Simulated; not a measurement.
SiSiHF as a chair-type functionalised monolayer, relaxed with r2SCAN. In-plane lattice: a = 3.893 Å, b = 3.893 Å, γ = 120.0°; thickness between the outer nuclei 3.81 Å. Si has 1 H at 1.49 Å and 3 Si at 2.36 Å; Si has 1 F at 1.60 Å and 3 Si at 2.36 Å; H has 1 Si at 1.49 Å and 6 H at 3.89 Å; F has 1 Si at 1.60 Å.

The axes x, y and z are those of this cell:
```
CELL_PARAMETERS angstrom
3.89330 0.00000 0.00000
-1.94665 3.37170 0.00000
0.00000 0.00000 31.05160
ATOMIC_POSITIONS crystal
Si 0.33333 0.66667 0.33357
Si 0.66667 0.33333 0.31069
H 0.33333 0.66667 0.38169
F 0.66667 0.33333 0.25902
```
Two periodic directions, a and b.

Unstrained: With PBE the gap is 1.638 eV and direct, at Γ. With r2SCAN the gap is 1.895 eV and direct, at Γ. HSE06 gives a direct gap of 2.463 eV at Γ. Meshes: PBE 12×12×1, r2SCAN 12×12×1, HSE06 6×6×1. Strains are changes of length per length. After each strain the atoms were relaxed again with r2SCAN within the symmetry that the strain leaves, so tilts or polar shifts that break it weren't tested; points keep the names that they have in the unstrained zone. These are computed values for a spin-unpolarised cell that may be hypothetical; none is a measurement.

Task: Estimate what in-plane biaxial +1.0 % does to the gap.

Result: PBE: the gap goes from 1.638 to 1.613 eV (-0.025 eV). r2SCAN: the gap goes from 1.895 to 1.874 eV (-0.021 eV). HSE06: the gap goes from 2.463 to 2.429 eV (-0.034 eV). The r2SCAN energy rises by 1.5 meV an atom.

Task: Estimate what in-plane biaxial +1.5 % does to the gap.

Result: PBE: the gap goes from 1.638 to 1.593 eV (-0.045 eV). r2SCAN: the gap goes from 1.895 to 1.855 eV (-0.040 eV). HSE06: the gap goes from 2.463 to 2.403 eV (-0.060 eV). The r2SCAN energy rises by 3.3 meV an atom.

Task: Apply uniaxial -5.0 % along x, other directions held. How far does the gap move, against the unstrained cell?

Result: PBE: the gap goes from 1.638 to 1.319 eV (-0.319 eV). r2SCAN: the gap goes from 1.895 to 1.551 eV (-0.344 eV). HSE06: the gap goes from 2.463 to 2.144 eV (-0.319 eV). The r2SCAN energy rises by 16.2 meV an atom.

Task: Estimate what uniaxial -1.0 % along y, other directions held does to the gap.

Result: PBE: the gap goes from 1.638 to 1.601 eV (-0.037 eV). r2SCAN: the gap goes from 1.895 to 1.855 eV (-0.040 eV). HSE06: the gap goes from 2.463 to 2.429 eV (-0.034 eV). The r2SCAN energy rises by 0.6 meV an atom.

The meshes of the hybrids are coarse, so their gaps aren't converged to the digits shown.

For some runs the program warns that the potential is rough where the density is thin, which bears on empty states near the vacuum.

Wall-clock times with 4 atoms in the input: PBE single point (5 runs), 4.1 to 9.3 s each; r2SCAN single point (5 runs), 9 to 19 s each; HSE06 single point (5 runs), 84 s to 2.2 min each. They ran on 4 threads of Arm Neoverse V2. Launch command: `dft run input.yaml --threads 4 --pin off --max-ram 5529MiB --backend cpu --events-out ev --progress --plain --runs-dir out`. Each time covers all that its run computed. The hosts were shared with other jobs. The program was a development build.
